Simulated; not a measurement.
Simulated. Plane-wave DFT: an element X is put into a periodic supercell of the crystal below and the atoms relax. X is one of the candidates, and is told by the neutral defect's formation energy over the elements (uncorrected), its moments where the run had spin, and its relaxed neighbours, eight at most.

```
cell
1.0
     4.1129    0.0000    0.0000
     0.0000    4.1129    0.0000
     0.0000    0.0000    4.1129
Gd B
1 6
Direct
  0.0000 0.0000 0.0000
  0.1992 0.5000 0.5000
  0.8008 0.5000 0.5000
  0.5000 0.5000 0.1992
  0.5000 0.5000 0.8008
  0.5000 0.1992 0.5000
  0.5000 0.8008 0.5000
```

host atoms in supercell: 21
functional: PBE
wave cutoff: 420 eV
k mesh: 4, 4, 3
k shift: 0, 0, 0 mesh steps
gaussian smearing: 0.05 eV
start displacement: 0.03 angstrom
electrons started on: no chosen atoms
candidate elements: Ti, Br, Y, Ba, Hf, Bi
found formation energy: 5.976 eV
found moment change of cell: -6.76 muB
found absolute moment of cell: 13.78 muB
found largest move from host sites: 0.528 angstrom
found added atom moment: 0.02 muB

```
supercell vector  supercell times a (host cell vectors)  supercell times b (host cell vectors)  supercell times c (host cell vectors)
               A                                      0                                     -1                                      1
               B                                     -1                                      1                                      0
               C                                     -1                                     -1                                     -1
```

```tsv
change element	change kind	change place a (host cell vectors)	change place b (host cell vectors)	change place c (host cell vectors)
X	on Gd	-1	-1	0
```

```csv
found neighbour element,found neighbour distance (angstrom)
B,2.633
B,2.635
B,2.67
B,2.674
B,2.762
B,2.766
B,2.82
B,2.827
```

Problem. Which element is X?

Solution. Bi.

Caveats: Gd without a U keeps its half-filled shell, but its 4f levels lie too near the Fermi level; open f or d shells may hold a state above the lowest; one random start near the defect, so other minima are possible; the supercell is small.

Wall time of the runs: PBE cell relaxation (2 runs, 7 atoms), 5.4 to 5.6 s each; PBE single point (21 atoms), 7.9 s; PBE relaxation (21 atoms), 2.8 min. They ran on 8 threads of Arm Neoverse V2. Launch command: `dft run input.yaml --threads 8 --pin off --max-ram 14336MiB --backend cpu --events-out ev --progress --plain --runs-dir out`. Each time covers all that its run computed. The machines were shared, and the program was a development build.
